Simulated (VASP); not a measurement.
# Si: transport in the constant relaxation-time approximation

Si, Fd-3m (no. 227), 2 atoms in the cell. LDA, Boltzmann transport, constant relaxation time; PAW potentials Si (LDA set).

Dense mesh (KPOINTS_ELPH): 37 × 37 × 37.

## Input

INCAR:
```
SYSTEM = Si
  PREC = Accurate
  ENCUT = 400
  EDIFF = 1E-8
  LREAL = .FALSE.
  LASPH = .TRUE.
  LWAVE = .FALSE.
  LCHARG = .FALSE.
  ALGO = Normal
  NELM = 100
  ISMEAR = 0
  SIGMA = 0.01
  EFERMI = MIDGAP
  GGA = CA
  ELPH_MODE = TRANSPORT
  ELPH_SCATTERING_APPROX = CRTA
  TRANSPORT_RELAXATION_TIME = 1E-14
  ELPH_ISMEAR = -24
  ELPH_SELFEN_TEMPS = 200 300 400 600 800
  ELPH_SELFEN_CARRIER_DEN = -5e19 -5e18 5e18 5e19
  TRANSPORT_NEDOS = 5001
  ELPH_FERMI_NEDOS = 5001
  KPAR = 4
  ELPH_NBANDS = 20
```

KPOINTS:
```
Automatic mesh
0
Gamma
  12 12 12
  0 0 0
```

KPOINTS_ELPH:
```
Automatic mesh
0
Gamma
  37 37 37
  0 0 0
```

POSCAR:
```
Si
1.0
    0.0000000000      2.7218511865      2.7218511865
    2.7218511865      0.0000000000      2.7218511865
    2.7218511865      2.7218511865      0.0000000000
Si
2
Direct
    0.5000000000      0.5000000000      0.5000000000
    0.7500000000      0.7500000000      0.7500000000
```

Commands:
```
cat potpaw_LDA.64/Si/POTCAR > POTCAR
mpirun -np 4 vasp_std > vasp.out
```

## Result

- Electron mobility at 300 K (cm^2/(V s)): 82
- Hole mobility at 300 K (cm^2/(V s)): 68
- Electrons less holes for that mobility (10^18 cm^-3): 5.00
- Holes less electrons for that mobility (10^18 cm^-3): 5.00
- Seebeck coefficient under electron doping at 300 K (uV/K): -351
- Seebeck coefficient under hole doping at 300 K (uV/K): 364

Transport by carrier density, chemical potential or approximation:

| approximation | T (K) | electrons less holes (cm^-3) | conductivity (S/m) | mobility (cm^2/(V s)) | Seebeck (uV/K) |
|---|---|---|---|---|---|
| CRTA | 300 | -5.00e+19 | 5.17e+04 | 64.5 | 178.2 |
| CRTA | 300 | -5.00e+18 | 5.48e+03 | 68.5 | 364.0 |
| CRTA | 300 | 5.00e+18 | 6.57e+03 | 82.1 | -351.0 |
| CRTA | 300 | 5.00e+19 | 5.93e+04 | 74 | -170.2 |

Limits: Conductivity, mobility and heat conductivity scale with the typed relaxation time, here the same at all temperatures, so the change of scattering with temperature is missing; mobilities and Seebeck coefficients hold at a net 5e+18 electrons or 5e+18 holes per cm3, the lowest densities typed.

VASP 6.6.1 took 98 s on 4 cores (AMD EPYC 9R45 (Zen 5)), a shared host.
